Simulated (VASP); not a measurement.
# PbS: forms and broadenings of the independent-particle spectrum

PbS, Fm-3m (no. 225), 2 atoms in the cell. PBE, independent-particle dielectric function; PAW potentials Pb_d, S (PBE set).

## Input

INCAR.step1:
```
PREC = Accurate ; ENCUT = 300
ISMEAR = 0 ; SIGMA = 0.02
EDIFF = 1E-8 ; LASPH = True
KPAR = 4 ; LWAVE = False
LCHARG = False ; LEPSILON = True
```

INCAR.step2, as INCAR.step1 but for:
```
- LWAVE = False
- LEPSILON = True
+ LWAVE = True
+ NBANDS = 42
```

INCAR.step3:
```
PREC = Accurate ; ENCUT = 300
ISMEAR = 0 ; SIGMA = 0.02
EDIFF = 1E-7 ; LASPH = True
KPAR = 4 ; LWAVE = False
LCHARG = False ; LOPTICS = True
NBANDS = 42 ; NEDOS = 2000
CSHIFT = 0.1 ; ALGO = None
NELM = 1 ; ISTART = 1
```

INCAR.step4, as INCAR.step3 but for:
```
+ LNABLA = True
```

INCAR.step5, as INCAR.step4 but for:
```
- LNABLA = True
+ LPEAD = True
+ IPEAD = 3
```

INCAR.step6, as INCAR.step5 but for:
```
- IPEAD = 3
+ IPEAD = 1
```

INCAR.step7 changes the same tag again: IPEAD = 4.

INCAR.step8, as INCAR.step7 but for:
```
- CSHIFT = 0.1
- LPEAD = True
- IPEAD = 4
+ CSHIFT = 0.03
```

INCAR.step9, as INCAR.step8 but for:
```
- CSHIFT = 0.03
+ CSHIFT = 0.01
```

INCAR.step10 changes the same tag again: CSHIFT = 0.05.

INCAR.step11, as INCAR.step10 but for:
```
- ISMEAR = 0
- CSHIFT = 0.05
+ ISMEAR = -5
+ CSHIFT = 0.1
```

INCAR.step12, as INCAR.step11 but for:
```
- ISMEAR = -5
- SIGMA = 0.02
+ ISMEAR = 0
+ SIGMA = 0.2
```

INCAR.step13, as INCAR.step12 but for:
```
- SIGMA = 0.2
+ SIGMA = 0.02
+ OMEGAMAX = 12
```

INCAR.step14, as INCAR.step13 but for:
```
- OMEGAMAX = 12
+ OMEGAMAX = 60
```

KPOINTS:
```
k-points
0
Gamma
  12 12 12
```

POSCAR:
```
PbS
1.0
    0.0000000000      2.9657500000      2.9657500000
    2.9657500000      0.0000000000      2.9657500000
    2.9657500000      2.9657500000      0.0000000000
Pb S
1 1
Direct
    0.0000000000      0.0000000000      0.0000000000
    0.5000000000      0.5000000000      0.5000000000
```

Commands (each step's output is kept before the next begins):
```
cat potpaw_PBE.64/Pb_d/POTCAR potpaw_PBE.64/S/POTCAR > POTCAR
cp INCAR.step1 INCAR
mpirun -np 4 vasp_std > vasp.out
rm WAVECAR CHG
cp INCAR.step2 INCAR
mpirun -np 4 vasp_std > vasp.out
cp INCAR.step3 INCAR
mpirun -np 4 vasp_std > vasp.out
cp INCAR.step4 INCAR
mpirun -np 4 vasp_std > vasp.out
cp INCAR.step5 INCAR
mpirun -np 4 vasp_std > vasp.out
cp INCAR.step6 INCAR
mpirun -np 4 vasp_std > vasp.out
cp INCAR.step7 INCAR
mpirun -np 4 vasp_std > vasp.out
cp INCAR.step8 INCAR
mpirun -np 4 vasp_std > vasp.out
cp INCAR.step9 INCAR
mpirun -np 4 vasp_std > vasp.out
cp INCAR.step10 INCAR
mpirun -np 4 vasp_std > vasp.out
cp INCAR.step11 INCAR
mpirun -np 4 vasp_std > vasp.out
cp INCAR.step12 INCAR
mpirun -np 4 vasp_std > vasp.out
cp INCAR.step13 INCAR
mpirun -np 4 vasp_std > vasp.out
cp INCAR.step14 INCAR
mpirun -np 4 vasp_std > vasp.out
```

## Result

- Direct gap on the mesh (eV): 0.36
- Gap on the mesh (eV): 0.36
- Bands: 42

One ground state, settings moved in the last step alone:

| Settings | ε at zero frequency | Mean energy of the absorption, weighted by Im ε (eV) | Time (s) |
|---|---|---|---|
| longitudinal form, CSHIFT 0.1 | 18.85 | 4.25 | 4 |
| transversal form (LNABLA) | 19.59 | 4.37 | 4 |
| finite differences (LPEAD), order 3 | 17.53 | 4.28 | 8 |
| finite differences (LPEAD), order 1 | 16.28 | 4.42 | 5 |
| finite differences (LPEAD), order 4 | 17.64 | 4.27 | 10 |
| tetrahedron method | 16.56 | 4.43 | 5 |
| SIGMA 0.2 | 18.58 | 4.26 | 5 |
| OMEGAMAX 12, which cuts the spectrum short | 18.49 | 4.23 | 4 |
| OMEGAMAX 60 | 18.85 | 4.25 | 3 |

The mean energy covers the spectrum up to 12 eV.

On the same mesh, density-functional perturbation theory with local fields gives ε = 18.41.

Limits: Spin-orbit coupling is left out, which can matter with atoms this heavy.

VASP 6.6.1 took 182 s on 4 cores (Intel Xeon Platinum 8259CL @ 2.50GHz (Skylake/Cascade Lake)), a shared host.
